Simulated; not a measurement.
Theory: DFT PBE, scalar-relativistic, plane waves, PAW. Settings: cutoff 420 eV, Γ-centred meshes spaced at most about 0.3 Å⁻¹, and about 0.25 Å⁻¹ or finer for metals (2π included), Gaussian smearing. No spin polarisation in the final relaxations.

All energies are static (0 K, no zero-point motion). All come from trial cells, and lower structures may exist.

Problem. These unrelaxed guesses for Ta2P3Au are each relaxed within their symmetry. Order them by the energy at which they end, lowest first.
A.

```
Ta P Au
1.0
     6.12070    0.00000    0.00000
    -3.06035    5.30068    0.00000
     0.00000    0.00000    3.37884
Ta P Au
2 3 1
Direct
  0.33333 0.66667 0.00000
  0.66667 0.33333 0.00000
  0.50000 0.00000 0.50000
  0.50000 0.50000 0.50000
  0.00000 0.50000 0.50000
  0.00000 0.00000 0.00000
```

B.

```
Ta P Au
1.0
     3.63923    0.00000    0.00000
     0.00000    3.63923    0.00000
     0.00000    0.00000    7.97585
Ta P Au
2 3 1
Cartesian
  0.0000 1.8196 5.8543
  1.8196 0.0000 2.1216
  1.8196 1.8196 0.0000
  0.0000 1.8196 3.0468
  1.8196 0.0000 4.9291
  0.0000 0.0000 0.0000
```

C.

```
Ta P Au
1.0
     3.40111    0.00000    0.00000
    -1.70055    2.94545    0.00000
     0.00000    0.00000   19.60416
Ta P Au
4 6 2
Cartesian
  0.0000 1.9636 8.3809
  1.7006 0.9818 18.1830
  0.0000 1.9636 1.4212
  1.7006 0.9818 11.2232
  1.7006 0.9818 7.1539
  0.0000 1.9636 16.9560
  0.0000 1.9636 12.4502
  1.7006 0.9818 2.6481
  0.0000 0.0000 9.8021
  0.0000 0.0000 0.0000
  0.0000 0.0000 14.7031
  0.0000 0.0000 4.9010
```

D.

```
Ta P Au
1.0
     3.56551    0.00000    0.00000
     0.00000    3.56551    0.00000
     0.00000    0.00000    7.76005
Ta P Au
2 3 1
Direct
  0.50000 0.50000 0.26656
  0.00000 0.00000 0.73394
  0.50000 0.00000 0.99831
  0.00000 0.50000 0.99831
  0.00000 0.00000 0.37926
  0.50000 0.50000 0.62362
```

Solution. B (ends in P-4m2, 0 meV/atom), D (ends in P4mm, 135 meV/atom), C (ends in P6_3/mmc, 238 meV/atom), A (ends in P6/mmm, 0.34 eV/atom).

These runs have no spin–orbit coupling, which can matter for Au and Ta. Cells relaxed within their symmetry can be saddle points. Some types were kept out of the candidates beforehand, so the set may lack a known form.

Run times: 4 of the runs behind this (PBE cell relaxation; inputs of 6 to 12 atoms) needed 3.3 to 4.4 min of wall time each, on one thread of Arm Neoverse N1. Launch command: `dft run input.yaml --threads 1 --pin off --max-ram 2560MiB --backend cpu --events-out ev --progress --plain --runs-dir out`. The hosts were shared with other jobs. The program was a development build.
